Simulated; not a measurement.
## Which functional gives which lattice for LaZn?

Starting cell:

```cif
data_structure
_symmetry_space_group_name_H-M 'P 1'
_symmetry_Int_Tables_number 1
_cell_length_a 3.7500
_cell_length_b 3.7500
_cell_length_c 3.7500
_cell_angle_alpha 90.000
_cell_angle_beta 90.000
_cell_angle_gamma 90.000
_cell_volume 52.73
loop_
_atom_site_label
_atom_site_type_symbol
_atom_site_fract_x
_atom_site_fract_y
_atom_site_fract_z
_atom_site_occupancy
La1 La 0.00000 0.00000 0.00000 1
Zn1 Zn 0.50000 0.50000 0.50000 1
```

Plane waves and PAW, scalar-relativistic (no spin–orbit coupling), 8×8×8 k-mesh. No spin polarisation. In the setting of the table the starting cell (space group Pm-3m) has 3.750 × 3.750 × 3.750 Å. Each functional was followed to zero pressure by scaling the cell, shape and atoms held, then fitted over four more volumes within ±4 % of it.

Q: Order the functionals by equilibrium volume, smallest first.
A. r2SCAN + rVV10
B. LDA
C. rPW86-PBE + rVV10
D. RPBE
E. RPBE + D4

A: B (24.27 Å³/atom), A (26.06 Å³/atom), E (26.22 Å³/atom), C (26.96 Å³/atom), D (27.79 Å³/atom).

Q: What are the cells and stiffnesses?

A: 
| functional | V0 (Å³/atom) | cell | B0 (GPa) | B′ from the pressures | gap on the mesh | cutoff (eV) |
| --- | --- | --- | --- | --- | --- | --- |
| LDA | 24.27 | 3.649 × 3.649 × 3.649 Å | 58 | 4.1 | zero (metallic on this mesh) | 420 |
| rPW86-PBE + rVV10 | 26.96 | 3.778 × 3.778 × 3.778 Å | 49 | 4.1 | zero (metallic on this mesh) | 420 |
| RPBE | 27.79 | 3.817 × 3.817 × 3.817 Å | 42 | 3.9 | zero (metallic on this mesh) | 420 |
| RPBE + D4 | 26.22 | 3.743 × 3.743 × 3.743 Å | 47 | 3.8 | zero (metallic on this mesh) | 420 |
| r2SCAN + rVV10 | 26.06 | 3.735 × 3.735 × 3.735 Å | 52 | 3.8 | zero (metallic on this mesh) | 500 |

The volumes span 14.5 %, from LDA to RPBE. The stiffness doesn't follow the volume steadily: stiffest LDA (58 GPa at 24.27 Å³/atom), softest RPBE (42 GPa at 27.79 Å³/atom), yet rPW86-PBE + rVV10 is stiffer than RPBE + D4 in a larger cell (49 against 47 GPa). Adding D4 to RPBE pulls the cell in by 5.7 %.

Caveats: the cell was built on a prototype listed for this compound, which may not be its ambient form.

Points behind the fit for rPW86-PBE + rVV10:

```tsv
V (Å³/atom)	E − Emin (meV/atom)	P (GPa)
25.890	6.92	2.16
26.429	1.65	1.02
26.969	0.00	0.00
27.508	1.63	-0.93
28.048	6.21	-1.77
```

The lattice of LaZn depends strongly on the functional, with LDA and RPBE at the two ends, in line with their usual over- and underbinding of metals. Bonding here comes from delocalised La 5d/6s and Zn 4s/4p states, with some charge drawn towards the more electronegative Zn, so the modest bulk moduli are reasonable. D4 raises the modulus of RPBE from 42 to 47 GPa, but this is less than RPBE's own B′ would give for the same compression, probably because the added attraction has negative curvature and partly offsets the stiffening from the shorter contacts. The contraction therefore doesn't make LaZn a van der Waals solid. The absence of a gap doesn't discriminate between the functionals either: with one formula unit per cell the electron count is odd, and without spin polarisation a band must stay partly filled. Ranking the functionals by accuracy would need a measured lattice constant and compressibility, ideally corrected for thermal and zero-point expansion.

Timing: 30 of the runs behind this (inputs of 2 atoms) took 0.55 to 1.9 s of wall time each (median 0.62 s), on 4 threads of Arm Neoverse V2. Of these: LDA single point (6 runs), 0.55 to 0.6 s each; RPBE single point (6 runs), 0.6 to 0.64 s each. Launch command: `dft run input.yaml --threads 4 --pin off --max-ram 6144MiB --backend cpu --events-out ev --progress --plain --runs-dir out`. The times give a sense of scale, and aren't a controlled comparison. The hosts were shared with other jobs. The program was a development build.
